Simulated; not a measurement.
An input:

```yaml
crystal:
  lattice:
    - [0.0, 3.6182837686, 3.6182837686]
    - [3.6182837686, 0.0, 3.6182837686]
    - [3.6182837686, 3.6182837686, 0.0]
  atoms:
    - { symbol: Bi, position: [0.125, 0.125, 0.125] }
    - { symbol: Bi, position: [0.875, 0.875, 0.875] }
hamiltonian:
  xc: r2scan
  pseudopotentials:
    kind: paw_fr
    paw:
      Bi: "pseudopotentials/Bi.paw"
basis:
  ecutwfc: 500
  fft_grid_basis: typed
kpoints:
  mp_grid: { grid: [8, 8, 8], shift: [0, 0, 0] }
magnetization:
  noncollinear: true
  spin_orbit: true
scf:
  occupations: { method: fermi_dirac, width: 0.1 }
output:
  write_density: true
  write_potential: true
  elf: true
  volumetric_format: npy
```

Output

```
Engine: dft, x86_64-unknown-linux-gnu
Pseudopotentials: kind: paw_fr
Pseudopotential: Bi, paw_fr, valence charge 15, recommended cutoff 500 eV (meta_gga) 
Functional definition: r2SCAN
  parameter k0 = 0.174
  parameter k1 = 0.065
  parameter a1 = 4.9479
  exchange = r2scan_x(k0 = k0, k1 = k1, a1 = a1)
  correlation = r2scan_c
non-collinear run that drives no moment, with spin-orbit: no starting moment large enough to seed its density (crystal.atoms[].spin), no starting occupations that ask for one, no magnetisation constraint and no magnetic field, so the semilocal B_xc is pinned to zero
Crystal: 2 atoms, lattice volume = 94.741 Å³
Basis set: ecut = 500 eV, 2421 PW (Γ), exchange–correlation on 160×160×160 points (64 copies of the dense FFT grid, shifted against one another)
Bands: 38, of which v1, the nominal top of the filled ones, is band 30 counted from 1 (29 counted from 0)
Symmetry: 48 space group operations + 48 with time reversal
Magnetic group: BNS 227.129 (UNI 1631), of the structure as read, at distance tolerance 4.6e-5 Å
k-points: 29 of 512
Projection manifold: j_resolved (fully-relativistic pseudo-atomic orbitals)
Non-local potential: Bi, projectors of the file, l = 0: 2, l = 1: 4, l = 2: 4, l = 3: 4
PAW form: soft (Blöchl's): semilocal exchange-correlation on the pseudo side does not see the compensation charge
PAW frozen core: Bi, regenerated for the run's functional (the file was generated under x = pbe(κ = 0.804, μ = 0.2195149727645171), c = pbe(β = 0.06672455060314922))
PAW one-centre angular grid: Bi, 590 points (default); XC on 285 of its mesh's 2899 points in the sphere
Initial density: superposition of atomic densities (chi_scale 0.1, normalization cell)
Initial wavefunctions: pseudopotential atomic-orbital guess
Functional: x = r2scan, c = r2scan; τ floored in thin density (d = 2e-4 eV/Å³)
iter 1 solved again at ethr=4.85e-4 eV; its pass at ethr=3.10e-3 eV (dr2=1.45e-1 eV) is discarded
SCF iter   1: F=—  HF=-24754.438641 eV  |F-HF|=—  |Δ(HF+E_count)|=         —  Δρ=9.11e-3  dr2=1.44e-1  dr2_τ=2.22e-4  dr2_m=0.00e0 (ungated)  ethr=4.85e-4  |M|=0.00e0 ∫|m|=0.00e0 μB  |m|>n=0.0e0 m-floor=0.0e0 τ_xc=0.0e0  β_m=0.30  ⟨swp⟩=1.1  Hψ=3626  notcnv=0
spin=Noncollinear: Kerker preconditioning applied to the charge; magnetization (m_x, m_y, m_z) channels mix plain (no charge-response kernel on spin).
SCF iter   2: F=—  HF=-24754.438116 eV  |F-HF|=—  |Δ(HF+E_count)|=   5.25e-4  Δρ=7.51e-3  dr2=1.03e-1  dr2_τ=1.47e-4  dr2_m=0.00e0 (ungated)  ethr=4.82e-4  |M|=0.00e0 ∫|m|=0.00e0 μB  |m|>n=0.0e0 m-floor=0.0e0 τ_xc=0.0e0  β_m=0.46  ⟨swp⟩=1.2  Hψ=561  notcnv=0
SCF iter   3: F=—  HF=-24754.443087 eV  |F-HF|=—  |Δ(HF+E_count)|=   4.97e-3  Δρ=2.57e-3  dr2=1.96e-2  dr2_τ=2.00e-5  dr2_m=0.00e0 (ungated)  ethr=3.43e-4  |M|=0.00e0 ∫|m|=0.00e0 μB  |m|>n=0.0e0 m-floor=0.0e0 τ_xc=0.0e0  β_m=0.82  ⟨swp⟩=2.0  Hψ=667  notcnv=0
SCF iter   4: F=—  HF=-24754.440435 eV  |F-HF|=—  |Δ(HF+E_count)|=   2.65e-3  Δρ=9.43e-4  dr2=1.11e-3  dr2_τ=5.11e-6  dr2_m=0.00e0 (ungated)  ethr=6.54e-5  |M|=0.00e0 ∫|m|=0.00e0 μB  |m|>n=0.0e0 m-floor=0.0e0 τ_xc=0.0e0  β_m=0.91  ⟨swp⟩=2.0  Hψ=760  notcnv=0
SCF iter   5: F=—  HF=-24754.441153 eV  |F-HF|=—  |Δ(HF+E_count)|=   7.19e-4  Δρ=2.21e-4  dr2=4.91e-5  dr2_τ=3.18e-7  dr2_m=0.00e0 (ungated)  ethr=3.70e-6  |M|=0.00e0 ∫|m|=0.00e0 μB  |m|>n=0.0e0 m-floor=0.0e0 τ_xc=0.0e0  β_m=0.96  ⟨swp⟩=2.0  Hψ=699  notcnv=0
SCF iter   6: F=—  HF=-24754.441301 eV  |F-HF|=—  |Δ(HF+E_count)|=   1.48e-4  Δρ=6.41e-5  dr2=5.67e-6  dr2_τ=2.21e-8  dr2_m=0.00e0 (ungated)  ethr=1.64e-7  |M|=0.00e0 ∫|m|=0.00e0 μB  |m|>n=0.0e0 m-floor=0.0e0 τ_xc=0.0e0  β_m=0.98  ⟨swp⟩=2.0  Hψ=705  notcnv=0
SCF iter   7: F=—  HF=-24754.441305 eV  |F-HF|=—  |Δ(HF+E_count)|=   4.38e-6  Δρ=1.98e-5  dr2=4.01e-7  dr2_τ=1.60e-9  dr2_m=0.00e0 (ungated)  ethr=1.89e-8  |M|=0.00e0 ∫|m|=0.00e0 μB  |m|>n=0.0e0 m-floor=0.0e0 τ_xc=0.0e0  β_m=0.99  ⟨swp⟩=3.0  Hψ=1029  notcnv=0
SCF iter   8: F=-24754.441306 eV  HF=-24754.441306 eV  |F-HF|=1.07e-8  |Δ(HF+E_count)|=   5.16e-7  Δρ=3.14e-6  dr2=1.03e-8  dr2_τ=5.84e-11  dr2_m=0.00e0 (ungated)  ethr=3.33e-10  |M|=0.00e0 ∫|m|=0.00e0 μB  |m|>n=0.0e0 m-floor=0.0e0 τ_xc=0.0e0  ⟨swp⟩=5.8  Hψ=1827  notcnv=0
SCF 1 converged in 8 iterations: F = -24754.441306 eV  dr2 = 1.03e-8
SCF converged after 8 iterations
Magnetization: |M| = 0.0000 μB,  M = (+0.0000, +0.0000, +0.0000) μB
Absolute magnetization: 0.0000 μB (∫|m|)
  site 0: m = (+0.0000, +0.0000, +0.0000) μB, |m| = 0.0000 μB  (R = 1.29 Å)
  site 1: m = (+0.0000, +0.0000, +0.0000) μB, |m| = 0.0000 μB  (R = 1.29 Å)
Free energy (F): -24754.441306 eV
Harris-Foulkes:  -24754.441306 eV  (|F-HF|=1.07e-8)
Internal energy: -24754.420591 eV  (E = F + TS)
E sigma→0 (E₀):  -24754.430949 eV
Entropy (-TS):   -0.020714 eV (-10.357 meV/atom)
Fermi energy:    5.970556 eV
--- Per-component energies (eV) ---
  E_band       = -336.869926
  E_kinetic    = 605.580498
  E_local      = -3778.887264  (includes V_loc(G=0)·N_el)
  E_nonlocal   = 1122.950104
  E_hartree    = 1299.136427
  E_xc         = -281.497412
  E_vxc        = -313.103307  (∫ρ·V_xc dr)
  E_paw        = -21311.651095  (= ΣΔE_a)
  E_vpaw       = -594.030912  (= ΣTr[D̂ρ^β])
  E_aug_tail   = -0.000462  (compensation charges beyond the density's cutoff)
  E_vtau       = 22.345019  (kinetic-family band-sum trace: ∫τ·v_τ [+ j·A + Jᵃ·Aᵃ] dr)
  E_ewald      = -2411.750582
  E_core_change = 1.699196  (= ΣΔE_core)
  E_smearing   = -0.020714  (= −TS)
  E_closure    = 0.000000  (closes the sum)
  Σ components = -24754.441306   (vs F -24754.441306, Δ=0.00e0)
--- Band table (eV; the first three rows and the last of 29) ---
  k-point 0: bands = ["-18.8770", "-18.8770", "-18.8770", "-18.8770", "-18.8134", "-18.8134", "-18.8134", "-18.8134", "-15.9879", "-15.9879", "-15.8453", "-15.8453", "-15.8453", "-15.8453", "-15.8242", "-15.8242", "-15.8242", "-15.8242", "-15.7156", "-15.7156", "-6.7815", "-6.7815", "-1.6378", "-1.6378", "3.1511", "3.1511", "5.3764", "5.3764", "5.3764", "5.3764", "5.6479", "5.6479", "7.5945", "7.5945", "7.5945", "7.5945", "9.6855", "9.6855"]
  k-point 1: bands = ["-18.8781", "-18.8781", "-18.8747", "-18.8747", "-18.8157", "-18.8157", "-18.8121", "-18.8121", "-15.9828", "-15.9828", "-15.8616", "-15.8616", "-15.8578", "-15.8578", "-15.8111", "-15.8111", "-15.8094", "-15.8094", "-15.7194", "-15.7194", "-6.6807", "-6.6807", "-1.9027", "-1.9027", "3.1455", "3.1455", "4.6660", "4.6660", "5.1914", "5.1914", "6.4545", "6.4545", "7.5907", "7.5907", "7.8472", "7.8472", "10.3121", "10.3121"]
  k-point 2: bands = ["-18.8805", "-18.8805", "-18.8682", "-18.8682", "-18.8222", "-18.8222", "-18.8093", "-18.8093", "-15.9690", "-15.9690", "-15.8847", "-15.8847", "-15.8737", "-15.8737", "-15.7937", "-15.7937", "-15.7902", "-15.7902", "-15.7298", "-15.7298", "-6.3981", "-6.3981", "-2.5427", "-2.5427", "3.0843", "3.0843", "4.0207", "4.0207", "4.8536", "4.8536", "7.1320", "7.1320", "8.1796", "8.1796", "8.3004", "8.3004", "11.2677", "11.2677"]
  k-point 28: bands = ["-18.8819", "-18.8819", "-18.8472", "-18.8472", "-18.8440", "-18.8440", "-18.8062", "-18.8062", "-15.9422", "-15.9422", "-15.9124", "-15.9124", "-15.8535", "-15.8535", "-15.8407", "-15.8407", "-15.7642", "-15.7642", "-15.7255", "-15.7255", "-4.7925", "-4.7925", "-4.7442", "-4.7442", "2.2219", "2.2219", "2.8426", "2.8426", "6.0086", "6.0086", "7.4087", "7.4087", "8.9995", "8.9995", "9.3214", "9.3214", "12.1654", "12.1654"]
```

Launched by

```sh
dft run input.yaml --threads 1 --pin off --max-ram 3584MiB --backend cpu --events-out ev --progress --plain --runs-dir out
```

On 1 thread of Intel(R) Xeon(R) Platinum 8259CL CPU @ 2.50GHz (Skylake/Cascade Lake) (shared host) this took about 56 s of wall time and 55 s of CPU time.
